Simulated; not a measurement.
All numbers below come from an electronic-structure code, DFT PBE, scalar-relativistic, plane waves, PAW. Cutoff 420 eV, Γ-centred meshes of about 0.25 Å⁻¹ or finer for metals and 0.3 Å⁻¹ for insulators (2π included), Gaussian smearing. No spin polarisation.

Temperature and zero-point effects are left out.

Two relaxed structures of SnPbO2:

A.

```yaml
crystal:
  lattice:
    - [3.95715, 0.00000, 0.00000]
    - [0.00000, 3.95715, 0.00000]
    - [0.00000, 0.00000, 10.77095]
  atoms:
    - { symbol: Sn, position: [0.50000, 0.00000, 0.89489] }
    - { symbol: Sn, position: [0.00000, 0.50000, 0.10511] }
    - { symbol: Pb, position: [0.50000, 0.00000, 0.38611] }
    - { symbol: Pb, position: [0.00000, 0.50000, 0.61389] }
    - { symbol: O, position: [0.50000, 0.50000, 0.00000] }
    - { symbol: O, position: [0.00000, 0.00000, 0.00000] }
    - { symbol: O, position: [0.50000, 0.50000, 0.50000] }
    - { symbol: O, position: [0.00000, 0.00000, 0.50000] }
```

B.

```yaml
crystal:
  lattice:
    - [3.94580, 0.00000, 0.00000]
    - [0.00000, 3.94580, 0.00000]
    - [0.00000, 0.00000, 5.22254]
  atoms:
    - { symbol: Sn, position: [0.00000, 0.00000, 0.21208] }
    - { symbol: Pb, position: [0.50000, 0.50000, 0.75963] }
    - { symbol: O, position: [0.00000, 0.50000, 0.00914] }
    - { symbol: O, position: [0.50000, 0.00000, 0.00914] }
```

Question: Which form is favoured at zero pressure, and by what margin per atom?

Answer: B is lower, by 24 meV/atom. A has space group P4/nmm (No. 129), 21.1 Å³/atom and a gap of 1.25 eV on its mesh; B has space group P4mm (No. 99), 20.3 Å³/atom and a gap of 1.07 eV. In A, around Sn lie 4 O at 2.28 Å; around Pb lie 4 O at 2.33 Å; O on its first site has 4 Sn at 2.28 Å and 4 O at 2.80 Å; 1 more site not described. In B, Sn has 4 O at 2.24 Å; around Pb lie 4 O at 2.36 Å; O has 2 Sn at 2.24 Å, 2 Pb at 2.36 Å and 4 O at 2.79 Å. Both come from trial cells of a structure search.

No dispersion correction is applied, so the spacing and binding between layers, chains or molecules are poorly described (P4/nmm, P4mm), and this can change margins and order among such cells. Spin–orbit coupling, which can matter for Pb, is left out. Kohn–Sham gaps at this level usually fall short of measured ones. The missing spin–orbit coupling can work the other way here. With atoms moved at random, B came back. A had no clear such test and can be a saddle point.

Time and hardware: of two of the runs behind this (PBE cell relaxation; inputs of 4 to 8 atoms), the shorter took 95 s of wall time and the longer 5.6 min, on one thread of Arm Neoverse V2. Launch command: `dft run input.yaml --threads 1 --pin off --max-ram 2560MiB --backend cpu --events-out ev --progress --plain --runs-dir out`. The hosts were shared with other jobs. The program was a development build.
